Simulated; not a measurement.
# Calculated quadrupolar parameters for ThS₂

The cell is an entry of the Crystallography Open Database (COD), its atoms then relaxed with PBE in this cell.

```xyz
12
Lattice="7.2630 0.0000 0.0000 0.0000 4.2670 0.0000 0.0000 0.0000 8.6170" Properties=species:S:1:pos:R:3 pbc="T T T"
Th    5.4501    3.2003    1.0190
Th    1.8129    1.0668    7.5980
Th    5.4444    1.0668    5.3275
Th    1.8186    3.2003    3.2895
S     1.0124    3.2003    0.6079
S     6.2506    1.0668    8.0091
S     2.6191    1.0668    4.9164
S     4.6439    3.2003    3.7006
S     3.8351    3.2003    7.1901
S     3.4279    1.0668    1.4269
S     7.0594    1.0668    2.8816
S     0.2036    3.2003    5.7354
```

Atom numbers follow the list; atoms alike are taken as one site, whose name carries the number of the first.

Computed with an electronic-structure code: DFT, r2SCAN, plane waves and PAW, scalar-relativistic, 500 eV cutoff, Γ-centred 4×7×4 k-points, Fermi–Dirac smearing 0.02 eV.

V_zz is the principal component of the electric field gradient with the largest magnitude, η = (V_xx − V_yy)/V_zz and C_Q = eQV_zz/h. Directions are in the Cartesian axes of the cell vectors above, for the atom listed; none is given where the gradient is under 0.02 or η is above 0.95.

```csv
site,first atom,first shell,V_zz (10²¹ V/m²),η,"direction of V_zz (x, y, z)"
Th,1,9 S at 2.80–3.26 Å,-19.66,0.52,-0.58 0.00 0.81
S5,5,4 Th at 2.80–2.86 Å,2.20,0.24,-0.46 0.00 0.89
S9,9,5 Th at 2.93–3.26 Å,-2.63,0.10,0.45 0.00 0.89
```

Spin–orbit coupling is left out, which shifts gradients on Th by tens of per cent.

Timing: the run behind this (12 atoms in its input) took 73 s on one thread of AMD EPYC 7R43 (Zen 3). Command: `dft run input.yaml --threads 1 --pin off --max-ram 3072MiB --backend cpu --events-out ev --progress --plain --runs-dir out`. The host was shared with other jobs. The program was a development build.
